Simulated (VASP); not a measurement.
# KCl: density of states

KCl, Pm-3m (no. 221), 2 atoms in the cell. AM05; PAW potentials K_sv, Cl (PBE set).

What the run is for: density of states.

## Input

INCAR.step1:
```
GGA      = AM             # functional
ISMEAR   = 0              # smearing method
SIGMA    = 0.03           # smearing width, eV
LWAVE    = False          # write WAVECAR
LCHARG   = True           # write CHGCAR
NBANDS   = 24             # bands
PREC     = Accurate       # precision mode
LASPH    = True           # aspherical terms in the spheres
LREAL    = False          # projectors in reciprocal space
ALGO     = Normal         # electronic algorithm
EDIFF    = 1E-6           # SCF threshold, eV
NELM     = 120            # most SCF steps
GGA_COMPAT= False        
ENCUT    = 520            # plane-wave cutoff, eV
EFERMI   = MIDGAP        
```

INCAR.step2, as INCAR.step1 but for:
```
- ISMEAR = 0
- SIGMA = 0.03
- LCHARG = True
+ ISMEAR = -5
+ LCHARG = False
+ NEDOS = 4001
+ LORBIT = 11
+ EMIN = -15.3983
+ EMAX = 9.6017
+ ICHARG = 11
```

KPOINTS.step1:
```
k-points
0
Gamma
  6 6 6
```

KPOINTS.step2:
```
Automatic mesh
0
Gamma
  21 21 21
  0 0 0
```

POSCAR:
```
KCl
1.0
    3.8391960000      0.0000000000      0.0000000000
    0.0000000000      3.8391960000      0.0000000000
    0.0000000000      0.0000000000      3.8391960000
K Cl
1 1
Direct
    0.0000000000      0.0000000000      0.0000000000
    0.5000000000      0.5000000000      0.5000000000
```

Commands (each step's output is kept before the next begins):
```
cat potpaw_PBE.64/K_sv/POTCAR potpaw_PBE.64/Cl/POTCAR > POTCAR
cp INCAR.step1 INCAR
cp KPOINTS.step1 KPOINTS
mpirun -np 1 vasp_std > vasp.out
cp INCAR.step2 INCAR
cp KPOINTS.step2 KPOINTS
mpirun -np 1 vasp_std > vasp.out
```

## Result

- Gap on the mesh (eV): 4.808
- Fermi level (eV): 1.601

Limits: this is another structure than the stable one of the compound.

VASP 6.6.1 took 96 s on 1 core (AMD EPYC 9R45 (Zen 5)), a shared host.
